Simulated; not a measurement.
# BaO2: the cost of one run

Computed with an electronic-structure code (DFT PBE, scalar-relativistic, plane waves, PAW, unless a step's input says otherwise).

1 further run of the same task is left out (set aside as unsound or not needed).

## (1) The starting structure

The structure is tetragonal, space group I4/mmm (No. 139). Conventional cell: a = 3.550 Å, b = 3.550 Å, c = 6.550 Å, α = 90.00°, β = 90.00°, γ = 90.00°. Sr (site symmetry 4/mmm) is surrounded by 10 O at 2.60 Å. O (site symmetry 4mm) is surrounded by 1 O at 1.35 Å.

Structure file:

```cif
data_structure
_symmetry_space_group_name_H-M 'P 1'
_symmetry_Int_Tables_number 1
_cell_length_a 4.1264
_cell_length_b 4.1264
_cell_length_c 4.1264
_cell_angle_alpha 129.044
_cell_angle_beta 129.044
_cell_angle_gamma 74.939
_cell_volume 41.27
loop_
_atom_site_label
_atom_site_type_symbol
_atom_site_fract_x
_atom_site_fract_y
_atom_site_fract_z
_atom_site_occupancy
Sr1 Sr 0.00000 0.00000 0.00000 1
O1 O 0.39700 0.39700 0.00000 1
O2 O 0.60300 0.60300 0.00000 1
```

The structure comes from the Crystallography Open Database.

## (2) One element swapped, cell strained: Sr → Ba, first probe

Against the listed cell: Ba takes all sites of Sr, and lengths are scaled by 1.037 as a first guess of the size; strain xx, yy, zz, yz, xz, xy = -0.6, -0.6, -0.6, +0.0, +0.0, +0.0 %.

Contents of input.yaml:

```yaml
crystal:
  lattice:
    - [-1.8284527408, 1.8284527408, 3.3736240711]
    - [1.8284527408, -1.8284527408, 3.3736240711]
    - [1.8284527408, 1.8284527408, -3.3736240711]
  atoms:
    - { symbol: Ba, position: [0.0, 0.0, 0.0] }
    - { symbol: O, position: [0.397, 0.397, 0.0] }
    - { symbol: O, position: [0.603, 0.603, 0.0] }
basis:
  ecutwfc: 420
kpoints:
  mp_grid: { grid: [8, 8, 8] }
hamiltonian:
  xc: pbe
scf:
  occupations: { method: gaussian, width: 0.1 }
output:
  forces: true
  stress: true
  eigenvalues: true
```

Launch:

```bash
$ dft run input.yaml --threads 1 --pin off --max-ram 1331MiB --backend cpu --events-out ev --progress --plain --runs-dir out
```

What time and memory should one allow on 1 thread of an x86-64 CPU, shared host?

About 1.3 s, with a peak of 0.38 GiB.
